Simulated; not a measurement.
The calculation used DFT PBE, scalar-relativistic, plane waves, PAW. All cells share a 420 eV cutoff and Γ-centred k meshes spaced at most about 0.3 Å⁻¹ (about 0.25 or finer for metals, 2π included). No spin polarisation.

All energies are static (0 K, no zero-point motion).

Two forms of Ga4AsN3 were relaxed alike.

A.

```cif
data_structure
_symmetry_space_group_name_H-M 'P-43m'
_symmetry_Int_Tables_number 215
_cell_length_a 4.8596
_cell_length_b 4.8596
_cell_length_c 4.8596
_cell_angle_alpha 90.000
_cell_angle_beta 90.000
_cell_angle_gamma 90.000
_cell_volume 114.77
loop_
_atom_site_label
_atom_site_type_symbol
_atom_site_symmetry_multiplicity
_atom_site_Wyckoff_symbol
_atom_site_fract_x
_atom_site_fract_y
_atom_site_fract_z
_atom_site_occupancy
Ga1 Ga 4 e 0.27293 0.72706 0.27293 1
As1 As 1 a 0.00000 0.00000 0.00000 1
N1 N 3 c 0.00000 0.50000 0.50000 1
```

B.

```cif
data_structure
_symmetry_space_group_name_H-M 'I4/mmm'
_symmetry_Int_Tables_number 139
_cell_length_a 4.7590
_cell_length_b 4.7590
_cell_length_c 8.8204
_cell_angle_alpha 90.000
_cell_angle_beta 90.000
_cell_angle_gamma 90.000
_cell_volume 199.76
loop_
_atom_site_label
_atom_site_type_symbol
_atom_site_symmetry_multiplicity
_atom_site_Wyckoff_symbol
_atom_site_fract_x
_atom_site_fract_y
_atom_site_fract_z
_atom_site_occupancy
Ga1 Ga 4 c 0.00000 0.50000 0.00000 1
Ga2 Ga 4 e 0.00000 0.00000 0.27979 1
As1 As 2 a 0.00000 0.00000 0.00000 1
N1 N 4 d 0.00000 0.50000 0.25000 1
N2 N 2 b 0.50000 0.50000 0.00000 1
```

**Question.** Which would you expect to be lower, and how large is the difference?

**Answer.** A is lower, by 0.54 eV/atom. A has As and N ordered on zinc blende sites, space group P-43m (No. 215), 14.3 Å³/atom and no gap on its mesh; B has As and N ordered on rock salt sites, space group I4/mmm (No. 139), 12.5 Å³/atom and no gap. Counting As or N atoms around Ga (for each partner element, those within 1.25 times its shortest distance or 1.15 times the sum of covalent radii, where it is the nearest in units of that sum or under 1.3; a plus sign parts groups by distance over the sum of covalent radii), A has Ga 4 and B has Ga 2+4. The lower one is the more open, so pressure narrows the difference. Both come from invented guesses. The lowest form computed isn't among them: it has As and N ordered on zinc blende sites, space group P-4m2 (No. 115), 14.2 Å³/atom and lies 63 meV/atom below the best shown.

The zero gap of P-43m may come from the functional, which often closes small gaps. Cells relaxed within their symmetry can be saddle points. Some types were kept out of the candidates beforehand, so the set may lack a known form.
